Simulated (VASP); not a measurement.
A run of VASP 6.6.1 is set up as follows.

Contents of INCAR:

```
ALGO = Normal ; EDIFF = 1E-6
ENCUT = 520 ; GGA = PS
ISIF = 2 ; ISMEAR = 0
ISPIN = 2 ; LASPH = True
LCHARG = True ; LDAU = True
LDAUJ = 0 0 ; LDAUL = 3 -1
LDAUPRINT = 1 ; LDAUTYPE = 2
LDAUU = 8 0 ; LELF = True
LMAXMIX = 6 ; LORBIT = 11
LREAL = False ; LVHAR = True
LWAVE = False ; MAGMOM = 5 0
NBANDS = 24 ; NELM = 120
PREC = Accurate ; SIGMA = 0.05
```

KPOINTS

```
k-points
0
Gamma
  5 5 5
```

Contents of POSCAR:

```
DyTe
1.0
    3.6934089000      0.0000000000      0.0000000000
    0.0000000000      3.6934089000      0.0000000000
    0.0000000000      0.0000000000      3.6934089000
Dy Te
1 1
Direct
    0.0000000000      0.0000000000      0.0000000000
    0.5000000000      0.5000000000      0.5000000000
```

Potentials or basis: VASP PAW PBE potentials, release 64 (Dy, Te).

Run with:

```sh
$ cat potpaw_PBE.64/Dy/POTCAR potpaw_PBE.64/Te/POTCAR > POTCAR
$ mpirun -np 1 vasp_std > vasp.out
```

What does it give for the pressure?

8.7 GPa.

What does it give for the site moments?

Dy +4.13; Te -0.01 μB.

Eigenvalues of the final occupation matrices:
```tsv
site	spin	trace	eigenvalues
site 1 f	1	6.93	0.99 0.99 0.99 0.99 0.99 0.99 1.00
site 1 f	2	2.79	0.00 0.00 0.00 0.01 0.93 0.93 0.93
```

Caveat: the magnetic or orbital state may not be the lowest; the PAW data sets were made with another functional, which shifts forces and pressure a little; spin-orbit coupling is left out, which moves the levels of the heavy elements. The state reached can hang on the start; a lower one may exist.

Time and hardware: the PBEsol+U single point behind this (2 atoms in its input) took 90 s of wall time on one MPI rank of Intel Xeon Platinum 8259CL (Skylake/Cascade Lake). The host was shared, so the time is rough.
